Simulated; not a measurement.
These are results of DFT PBE, scalar-relativistic, plane waves, PAW, and for the lanthanide a 4f-in-core norm-conserving potential, not measurements. Each cell gets a short relaxation within its symmetry: 690 eV, a coarse mesh through Γ, smearing of 0.2 eV, at most 16 steps to 0.08 eV/Å and 0.8 GPa. No spin polarisation. Energies are free energies per atom, good to about 0.1 eV/atom between metallic cells, end volumes are rough, and groups of ends are read at 0.1 Å.

Two unrelaxed guesses for SmNb:

A.

```
Sm Nb
1.0
     4.07123    0.00000    0.00000
     0.00000    4.07123    0.00000
     0.00000    0.00000    2.67531
Sm Nb
1 1
Cartesian
  2.0356 2.0356 1.6056
  0.0000 0.0000 2.3906
```

B.

```
Sm Nb
1.0
     3.77978    0.00000    0.00000
     0.00000    3.77978    0.00000
     0.00000    0.00000    6.11819
Sm Nb
2 2
Direct
  0.50000 0.00000 0.85740
  0.00000 0.50000 0.14260
  0.50000 0.00000 0.25390
  0.00000 0.50000 0.74610
```

Problem. Does the order of the two change on relaxation?

Solution. As given, A is lower by 0.85 eV/atom. Relaxed, B is lower by 0.39 eV/atom, so the order turns round. A goes from P4mm at 22.2 Å³/atom to P4/mmm at 24.0 Å³/atom and gains 0.46 eV/atom. B goes from P4/nmm at 21.9 Å³/atom to P4/nmm at 25.4 Å³/atom and gains 1.69 eV/atom. The closest pair in A goes from Nb–Nb and Sm–Sm at 2.68 Å to Nb–Nb and Sm–Sm at 3.13 Å. The closest pair in B goes from Sm–Nb at 2.43 Å to Nb–Nb at 2.80 Å. At the end: counting all near atoms (those within 1.25 times the shortest distance at each site; a plus sign parts nearer from farther groups), A has Sm 10, Nb 10 and B has Sm 13, Nb 4+5.

The lanthanide is trivalent by construction, without f bands, f moments or other valences.

Time and hardware: of two of the runs behind this (PBE cell relaxation; inputs of 2 to 4 atoms), the shorter needed 26 s of wall time and the longer 51 s, on one thread of Arm Neoverse V2. Launch command: `dft run input.yaml --threads 1 --pin off --max-ram 2816MiB --backend cpu --events-out ev --progress --plain --runs-dir out`. The hosts were shared, and the program was a development build.
